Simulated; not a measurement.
All numbers below come from an electronic-structure code, DFT PBE, scalar-relativistic, plane waves, PAW. Settings: cutoff 420 eV, Γ-centred meshes spaced at most about 0.3 Å⁻¹, and about 0.25 Å⁻¹ or finer for metals (2π included), Gaussian smearing. No spin polarisation in the final relaxations.

These are static total energies at zero pressure. All come from trial cells, and lower structures may exist.

Question: Order these relaxed structures of ZnCdO by energy, lowest first, with the energy over the lowest of them.
A.

```cif
data_structure
_symmetry_space_group_name_H-M 'P-6m2'
_symmetry_Int_Tables_number 187
_cell_length_a 3.2688
_cell_length_b 3.2688
_cell_length_c 6.3737
_cell_angle_alpha 90.000
_cell_angle_beta 90.000
_cell_angle_gamma 120.000
_cell_volume 58.98
loop_
_atom_site_label
_atom_site_type_symbol
_atom_site_symmetry_multiplicity
_atom_site_Wyckoff_symbol
_atom_site_fract_x
_atom_site_fract_y
_atom_site_fract_z
_atom_site_occupancy
Zn1 Zn 1 a 0.00000 0.00000 0.00000 1
Cd1 Cd 1 f 0.66667 0.33333 0.50000 1
O1 O 1 c 0.33333 0.66667 0.00000 1
```

B.

```cif
data_structure
_symmetry_space_group_name_H-M 'Pmn2_1'
_symmetry_Int_Tables_number 31
_cell_length_a 3.1606
_cell_length_b 5.5981
_cell_length_c 5.4400
_cell_angle_alpha 90.000
_cell_angle_beta 90.000
_cell_angle_gamma 90.000
_cell_volume 96.25
loop_
_atom_site_label
_atom_site_type_symbol
_atom_site_symmetry_multiplicity
_atom_site_Wyckoff_symbol
_atom_site_fract_x
_atom_site_fract_y
_atom_site_fract_z
_atom_site_occupancy
Zn1 Zn 2 a 0.50000 0.60078 0.89482 1
Cd1 Cd 2 a 0.00000 0.03570 0.84575 1
O1 O 2 a 0.00000 0.43775 0.75954 1
```

C.

```cif
data_structure
_symmetry_space_group_name_H-M 'P4_2/mmc'
_symmetry_Int_Tables_number 131
_cell_length_a 3.5004
_cell_length_b 3.5004
_cell_length_c 10.7240
_cell_angle_alpha 90.000
_cell_angle_beta 90.000
_cell_angle_gamma 90.000
_cell_volume 131.40
loop_
_atom_site_label
_atom_site_type_symbol
_atom_site_symmetry_multiplicity
_atom_site_Wyckoff_symbol
_atom_site_fract_x
_atom_site_fract_y
_atom_site_fract_z
_atom_site_occupancy
Zn1 Zn 2 b 0.50000 0.50000 0.00000 1
Cd1 Cd 2 e 0.00000 0.00000 0.25000 1
O1 O 2 c 0.00000 0.50000 0.00000 1
```

D.

```cif
data_structure
_symmetry_space_group_name_H-M 'P4/nmm:1'
_symmetry_Int_Tables_number 129
_cell_length_a 3.3977
_cell_length_b 3.3977
_cell_length_c 7.8746
_cell_angle_alpha 90.000
_cell_angle_beta 90.000
_cell_angle_gamma 90.000
_cell_volume 90.91
loop_
_atom_site_label
_atom_site_type_symbol
_atom_site_symmetry_multiplicity
_atom_site_Wyckoff_symbol
_atom_site_fract_x
_atom_site_fract_y
_atom_site_fract_z
_atom_site_occupancy
Zn1 Zn 2 a 0.00000 0.00000 0.00000 1
Cd1 Cd 2 c 0.00000 0.50000 0.35048 1
O1 O 2 c 0.00000 0.50000 0.64757 1
```

Answer: B (0 meV/atom), A (78 meV/atom), D (356 meV/atom), C (428 meV/atom). Forms: B Pmn2_1; A P-6m2; D P4/nmm; C P4_2/mmc. Counting O atoms around Cd and Zn (those within 1.25 times the shortest such distance or 1.15 times the sum of covalent radii; the shortest distance is added where it is long for a bond): B has Zn 3, Cd 1; A has Zn 3, Cd 6 from 3.7 Å; D has Zn 4 from 3.3 Å, Cd 5; C has Zn 2, Cd 4 from 3.2 Å.

Weakly bound directions are ill-defined at this level, which has no dispersion term (P-6m2), and this can change margins and order among such cells. A magnetic state wasn't ruled out in cells without spin, among them P4/nmm. Cells relaxed within their symmetry can be saddle points. The Pmn2_1 cell of ZnCdO came from shaking the P-6m2 one. Some types were kept out of the candidates beforehand, so the set may lack a known form.

Time and hardware: 4 of the runs behind this (PBE cell relaxation; inputs of 3 to 6 atoms) took 3 to 6 min of wall time each, on one thread of Intel Xeon at 2.7 GHz. Launch command: `dft run input.yaml --threads 1 --pin off --max-ram 2560MiB --backend cpu --events-out ev --progress --plain --runs-dir out`. The hosts were shared with other jobs. The program was a development build.
